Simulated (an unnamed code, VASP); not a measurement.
# Two plane-wave programs on B9HN9

```
B N H
1.0
     7.53000    0.00000    0.00000
    -3.76500    6.52117    0.00000
     0.00000    0.00000   12.00000
B N H
9 9 1
Cartesian
  -0.0003 -0.0042 1.2086
  -1.2595 2.1708 0.9632
  -2.5113 4.3391 0.9632
  2.5128 -0.0011 0.9633
  1.2589 2.1707 0.9632
  -0.0003 4.3434 0.9794
  5.0167 -0.0011 0.9633
  3.7647 2.1696 0.9252
  2.5108 4.3391 0.9632
  1.2694 0.7290 0.9882
  -0.0003 2.8933 0.9809
  -1.2561 5.0684 0.9810
  3.7647 0.7213 0.9279
  2.5105 2.8937 0.9277
  1.2555 5.0684 0.9810
  6.2600 0.7290 0.9881
  5.0190 2.8937 0.9277
  3.7647 5.0509 0.9879
  -0.0003 -0.0046 2.5770
```

Alike in both runs: functional PBEsol; k mesh 2 × 2 × 1; occupations fermi-dirac, width 0.05 eV; collinear spin.

The unnamed code relaxed the structure, and its values are those at the end. VASP's run is a single point on that final structure, the one shown.

```csv
,VASP,unnamed code
version,VASP 6.6.1,unnamed code
potentials or method,"VASP PAW PBE potentials, release 64 (B, N, H)","scalar-relativistic, plane waves, PAW"
plane-wave cutoff (eV),520,420
valence electrons in the cell,73,73
```

|  | VASP | unnamed code | unnamed code less VASP |
| --- | --- | --- | --- |
| rms of the force components (eV/Å) | 0.006 | 0.005 | -0.0006 |
| net moment per atom (μB) | 0.05 | 0.05 | 0.000 |
| size of the moment on the site where the two differ most (μB) | 0.10 | 0.08 | -0.023 |

Site moments also hang on the region over which each program counts them. The unnamed code warned: «xc_potential_rough_in_thin_density».

Caveats: the k mesh is coarse (spacing up to 0.48 Å⁻¹), so the values aren't converged; the PAW data sets were made with another functional, which shifts forces and pressure a little (VASP).

Cost of the runs:

|  | unnamed code | VASP |
| --- | --- | --- |
| wall time | 130 s | not given |
| run on | 1 thread | 1 core |
| processor | Arm Neoverse V1 | Intel Xeon 6975P-C (Granite Rapids) |
| launch command | `dft run input.yaml --threads 1 --pin off --max-ram 3072MiB --backend cpu --events-out ev --progress --plain --runs-dir out` | `mpirun -np 1 vasp_std > vasp.out` |

Each time is that of a single run on a shared host, so it is rough. The unnamed code's time covers its whole relaxation, of 5 steps. The unnamed code was a development build. These times show the scale of the cost.
